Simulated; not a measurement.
All numbers below come from an electronic-structure code, DFT PBE, scalar-relativistic, plane waves, PAW. Settings: cutoff 420 eV, Γ-centred meshes spaced at most about 0.3 Å⁻¹ (2π included), Gaussian smearing. No spin polarisation.

These are static total energies at zero pressure.

Problem. Which of these relaxed structures of Be2CdTe3 is the lowest in energy?
A.

```xyz
6
Lattice="-2.0849 6.3083 3.0231 2.0849 -6.3083 3.0231 2.0849 6.3083 -3.0231" Properties=species:S:1:pos:R:3 pbc="T T T"
Be    2.0849    2.1601    3.0209
Be    2.0849   -2.1601    3.0209
Cd    0.0000    0.0000    6.0051
Te    0.0000    2.3315    4.3830
Te    2.0849    3.9768    1.3599
Te    2.0849    0.0000    1.8605
```

B.

```xyz
12
Lattice="6.3071 -3.6483 0.0000 6.3071 3.6483 0.0000 0.0000 0.0000 6.8927" Properties=species:S:1:pos:R:3 pbc="T T T"
Be    4.1371   -1.1617    3.4439
Be    4.1371    1.1617    6.8902
Be    8.4772    1.1617    6.8902
Be    8.4772   -1.1617    3.4439
Cd    6.3071   -2.3753    0.0012
Cd    6.3071    2.3753    3.4476
Te    3.9539   -1.0925    0.9670
Te    8.6603   -1.0925    0.9670
Te    6.3071    2.1367    0.6201
Te    3.9539    1.0925    4.4133
Te    8.6603    1.0925    4.4133
Te    6.3071   -2.1367    4.0665
```

Solution. B. The other, A, lies 10 meV/atom higher. Forms: B Cmc2_1; A Imm2. Counting Te atoms around Be and Cd (those within 1.25 times the shortest such distance or 1.15 times the sum of covalent radii, 1.27 where that leaves under three): B has Be 4, Cd 4; A has Be 4, Cd 4. Both come from invented guesses.

Spin–orbit coupling, which can matter for Te, is left out. Cells relaxed within their symmetry can be saddle points. Some candidate types were left out of the draw beforehand, so a known form may be missing.
